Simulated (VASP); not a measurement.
# InGaAs2 (R3m) in VASP: further runs, part 2 of 2

VASP 6.6.1. The steps go on from the part before.

## (3) Single point, PBE (biaxial_xy strain +3.4%)

Contents of INCAR:

```
PREC = Accurate
ENCUT = 520
EDIFF = 1E-6
ISMEAR = -1
SIGMA = 0.02
LREAL = F
LASPH = T
NELM = 100
ALGO = Fast
ISIF = 2
LWAVE = F
LCHARG = F
GGA = PE
NBANDS = 26
```

Contents of KPOINTS:

```
Automatic mesh
0
Gamma
  8 8 8
```

Contents of POSCAR:

```
InGaAs2
1.0
    2.1542855493      1.2437773417      6.8182496339
   -2.1542855493      1.2437773417      6.8182496339
    0.0000000000     -2.4875546837      6.8182496338
Ga In As
1 1 2
Direct
    1.0001569942      0.0001569942      0.0001569942
    0.5007578252      0.5007578252      0.5007578252
    0.3699911007      0.3699911007      0.3699911007
    0.8790940799      0.8790940799      0.8790940799
```

Potentials or basis: VASP PAW PBE potentials, release 64 (Ga_d, In_d, As).

Command:

```sh
$ cat potpaw_PBE.64/Ga_d/POTCAR potpaw_PBE.64/In_d/POTCAR potpaw_PBE.64/As/POTCAR > POTCAR
$ mpirun -np 1 vasp_std > vasp.out
```

OUTCAR:

```text
PREC = Accurate
   ENCUT = 520
   EDIFF = 1E-6
   ISMEAR = -1
   LREAL = F
   LASPH = T
   NELM = 100
   ISIF = 2
   GGA = PE

 ion  position               nearest neighbor table
   1  0.000  0.000  0.000-   4 2.48   3 2.60   3 2.60   3 2.60
   2  0.501  0.501  0.501-   4 2.65   4 2.65   4 2.65   3 2.67
   3  0.370  0.370  0.370-   1 2.60   1 2.60   1 2.60   2 2.67
   4  0.879  0.879  0.879-   1 2.48   2 2.65   2 2.65   2 2.65

  LATTYP: Found a trigonal (rhomboedric) cell.
 ALAT       =     7.2578548052
 COS(alpha) =     0.8237942889

  Lattice vectors:

 A1 = (   2.1542855493,   1.2437773417,   6.8182496339)
 A2 = (  -2.1542855493,   1.2437773417,   6.8182496339)
 A3 = (   0.0000000000,  -2.4875546837,   6.8182496338)

Analysis of symmetry for initial positions (statically):
=====================================================================
 Subroutine PRICEL returns:
 Original cell was already a primitive cell.

 Routine SETGRP: Setting up the symmetry group for a
 trigonal (rhombohedral) supercell.

 Subroutine GETGRP returns: Found  6 space group operations
 (whereof  6 operations were pure point group operations)
 out of a pool of 12 trial point group operations.

The static configuration has the point symmetry C_3v.

Analysis of symmetry for dynamics (positions and initial velocities):
=====================================================================
 Subroutine PRICEL returns:
 Original cell was already a primitive cell.

 Routine SETGRP: Setting up the symmetry group for a
 trigonal (rhombohedral) supercell.

 Subroutine GETGRP returns: Found  6 space group operations
 (whereof  6 operations were pure point group operations)
 out of a pool of 12 trial point group operations.

The dynamic configuration has the point symmetry C_3v.

 Subroutine INISYM returns: Found  6 space group operations
 (whereof  6 operations are pure point group operations),
 and found     1 'primitive' translations

----------------------------------------------------------------------------------------

                                     Primitive cell

  volume of cell :     109.6150

  direct lattice vectors                    reciprocal lattice vectors
     2.154285549  1.243777342  6.818249634     0.232095508  0.134000404  0.048888403
    -2.154285549  1.243777342  6.818249634    -0.232095508  0.134000404  0.048888403
     0.000000000 -2.487554684  6.818249634     0.000000000 -0.268000809  0.048888403

  length of vectors
     7.257854805  7.257854805  7.257854805     0.272423401  0.272423401  0.272423401

  position of ions in fractional coordinates (direct lattice)
     0.000156994  0.000156994  0.000156994
     0.500757825  0.500757825  0.500757825
     0.369991101  0.369991101  0.369991101
     0.879094080  0.879094080  0.879094080

  ion indices of the primitive-cell ions
   primitive index   ion index
                 1           1
                 2           2
                 3           3
                 4           4

----------------------------------------------------------------------------------------

 KPOINTS: Automatic mesh

Automatic generation of k-mesh.
 Grid dimensions read from file:
 generate k-points for:    8    8    8

 Generating k-lattice:

  Cartesian coordinates                     Fractional coordinates (reciprocal lattice)
     0.029011939  0.016750051  0.006111050     0.125000000 -0.000000000 -0.000000000
    -0.029011939  0.016750051  0.006111050    -0.000000000  0.125000000 -0.000000000
     0.000000000 -0.033500101  0.006111050     0.000000000  0.000000000  0.125000000

  Length of vectors
     0.034052925  0.034052925  0.034052925

  Shift w.r.t. Gamma in fractional coordinates (k-lattice)
     0.000000000  0.000000000  0.000000000

 Subroutine IBZKPT returns following result:
 ===========================================

 Found     65 irreducible k-points:

 Following reciprocal coordinates:
            Coordinates               Weight
  0.000000  0.000000  0.000000      1.000000
  0.125000 -0.000000  0.000000      6.000000
  0.250000 -0.000000  0.000000      6.000000
  0.375000  0.000000  0.000000      6.000000
  0.500000 -0.000000  0.000000      3.000000
  0.125000  0.125000  0.000000      6.000000
[... 16 lines left out ...]
  0.250000  0.125000  0.125000      6.000000
  0.375000  0.125000  0.125000      6.000000
 [... further k-points ...]
   k-points           NKPTS =     65   k-points in BZ     NKDIM =     65   number of bands    NBANDS=     26
   number of dos      NEDOS =    301   number of ions     NIONS =      4
   total plane-waves  NPLWV = 157464
   dimension x,y,z NGX =    54 NGY =   54 NGZ =   54
   dimension x,y,z NGXF=   108 NGYF=  108 NGZF=  108
   ions per type =               1   1   2
   NGX,Y,Z   is equivalent  to a cutoff of  12.37, 12.37, 12.37 a.u.
   NGXF,Y,Z  is equivalent  to a cutoff of  24.74, 24.74, 24.74 a.u.
 SYSTEM =  unknown system
   PREC   = accura    normal or accurate (medium, high low for compatibility)
   ISTART =      0    job   : 0-new  1-cont  2-samecut
   ICHARG =      2    charge: 1-file 2-atom 10-const
   ISPIN  =      1    spin polarized calculation?
   LNONCOLLINEAR =      F non collinear calculations
   LSORBIT =      F    spin-orbit coupling
   LASPH  =      T    aspherical Exc in radial PAW
   ENCUT  =  520.0 eV  38.22 Ry    6.18 a.u.  13.49 13.49 13.49*2*pi/ulx,y,z
   NELM   =    100;   NELMIN=  2; NELMDL= -5     # of ELM steps
   EDIFF  = 0.1E-05   stopping-criterion for ELM
   LREAL  =      F    real-space projection
   EDIFFG = 0.1E-04   stopping-criterion for IOM
   NSW    =      0    number of steps for IOM
   IBRION =     -1    ionic relax: 0-MD 1-quasi-New 2-CG
   NFREE  =      0    steps in history (QN), initial steepest desc. (CG)
   ISIF   =      2    stress and relaxation
   ISYM   =      2    0-nonsym 1-usesym 2-fastsym
   POTIM  = 0.5000    time-step for ionic-motion
   TEBEG  =    0.0;   TEEND  =   0.0 temperature during run
   PSTRESS=    0.0 pullay stress
   NELECT =      36.0000    total number of electrons
   NUPDOWN=      -1.0000    fix difference up-down
   EMIN   =  10.00;   EMAX   =-10.00  energy-range for DOS
   EFERMI =   0.00;   METHOD = LEGACY
   ISMEAR =    -1;   SIGMA  =   0.02  broadening in eV -4-tet -1-fermi 0-gaus
   EFERMI_NEDOS =   21; number of points for ismear=-14 and -15
   IALGO  =     68    algorithm
   IMIX   =      4    mixing-type and parameters
     AMIX     =   0.40;   BMIX     =  1.00
     AMIX_MAG =   1.60;   BMIX_MAG =  1.00
  volume/ion in A,a.u.               =      27.40       184.93
  Fermi-wavevector in a.u.,A,eV,Ry     =   1.129498  2.134443 17.357861  1.275767
  Thomas-Fermi vector in A             =   2.266192
   LORBIT       =      0    0 simple, 1 ext, 2 COOP (PROOUT), +10 PAW based schemes
   GGA     = PE    functional components
   LHFCALC =     F    Hartree Fock is set to
   AEXX    =    0.0000 exact exchange contribution
   IVDW    =     0    specifies the selected vdW correction
   LEPSILON=     F    determine dielectric tensor
   LRPA    =     F    only Hartree local field effects (RPA)
 non-spin polarized calculation
 RMM-DIIS sequential band-by-band and
  energy-cutoff  :      520.00
  volume of cell :      109.62
 maximum number of plane-waves:      2962
 NGX is ok and might be reduce to    54
   NGX = 27   NGY = 27   NGZ = 27

 number of electron      36.0000006 magnetization

 Free energy of the ion-electron system (eV)
  ---------------------------------------------------
  ext. energy  EPLUGINS =         0.00000000
  ---------------------------------------------------
  free energy    TOTEN  =       -15.84789878 eV

  energy without entropy =      -15.84779932  energy(sigma->0) =      -15.84784905

 E-fermi :   3.4839     XC(G=0):  -8.9421

 val. band max:        3.4366732962   @ k =   0.0000   0.0000   0.0000
 cond. band min:       3.5115696726   @ k =   0.0000   0.0000   0.0000
 fundamental gap:      0.0748963764
 Fermi energy:         3.4838777374

 k-point     1 :       0.0000    0.0000    0.0000
  band No.  band energies     occupation
      1     -11.3079      2.00000
      2     -11.2595      2.00000
      3     -11.2595      2.00000
      4     -11.2204      2.00000
      5     -11.2204      2.00000
      6     -10.8315      2.00000
[... 18 lines left out ...]
     25       7.9944      0.00000
     26      10.5550      0.00000
[... 644 lines left out ...]
      4     -11.2235      2.00000
      5     -11.2196      2.00000
      6     -10.8543      2.00000
[... 18 lines left out ...]
     25       9.3069      0.00000
     26       9.6103      0.00000

 [... further k-points ...]
[... 5 lines left out ...]
  --------------------------------------------------------------------------------------
  -------------------------------------------------------------------------------------
  Total       -1.4050426     -1.4050426      0.3367882      0.0000000     -0.0000000      0.0000000
  in kB      -20.5366698    -20.5366698      4.9226322      0.0000000     -0.0000000      0.0000000
  external PRESSURE =     -12.0502358 kB  Pullay stress =       0.0000000 kB

 VOLUME and BASIS-vectors are now :
 -----------------------------------------------------------------------------
  energy-cutoff  :      520.00
  volume of cell :      109.62
      direct lattice vectors                 reciprocal lattice vectors
     2.154285549  1.243777342  6.818249634     0.232095508  0.134000404  0.048888403
    -2.154285549  1.243777342  6.818249634    -0.232095508  0.134000404  0.048888403
     0.000000000 -2.487554684  6.818249634     0.000000000 -0.268000809  0.048888403

 POSITION                                       TOTAL-FORCE (eV/Angst)
 -----------------------------------------------------------------------------------
      0.00000     -0.00000      0.00321         0.000000     -0.000000      0.070592
      0.00000     -0.00000     10.24288         0.000000      0.000000     -0.024723
      0.00000     -0.00000      7.56808         0.000000      0.000000     -0.016809
      0.00000     -0.00000     17.98165         0.000000      0.000000     -0.029060
 -----------------------------------------------------------------------------------
    total drift:                                0.000000      0.000000     -0.000993

  FREE ENERGIE OF THE ION-ELECTRON SYSTEM (eV)
  ---------------------------------------------------
  free  energy   TOTEN  =       -15.8478987799 eV

  energy  without entropy=      -15.8477993184  energy(sigma->0) =      -15.84784905
```

Wall time 6.5 min (1 thread of Intel Xeon Platinum 8488C (Sapphire Rapids), shared host); peak memory 0.52 GiB.

Results:

| Item | Value |
| --- | --- |
| Free energy | -15.8479 eV |
| Pressure | -1.2 GPa |
| Largest force | 0.071 eV/Å |
| Band gap on the k mesh | 0.07 eV, direct |

Forces in eV/Å, atoms in the order of the input:
```
Ga   0.000  0.000  0.071
In   0.000  0.000 -0.025
As   0.000  0.000 -0.017
As   0.000  0.000 -0.029
```

Levels at points of the mesh, in eV from the valence-band top:
```
           k point  band 15  band 16  band 17  band 18  band 19  band 20  band 21  band 22
(0.00, 0.00, 0.00)    -1.10    -0.69     0.00     0.00     0.07     0.73     3.63     3.63
(0.50, 0.00, 0.00)    -2.68    -2.58    -1.89    -1.53     1.78     2.49     4.34     4.56
(0.50, 0.50, 0.00)    -2.32    -2.11    -0.89    -0.85     0.78     1.63     1.93     4.57
(0.50, 0.50, 0.50)    -0.84    -0.84    -0.43    -0.43     0.40     1.45     4.16     4.16
```

Caveat: spin-orbit coupling is left out, which moves the levels of the heavy elements. A k mesh can miss the band edges.
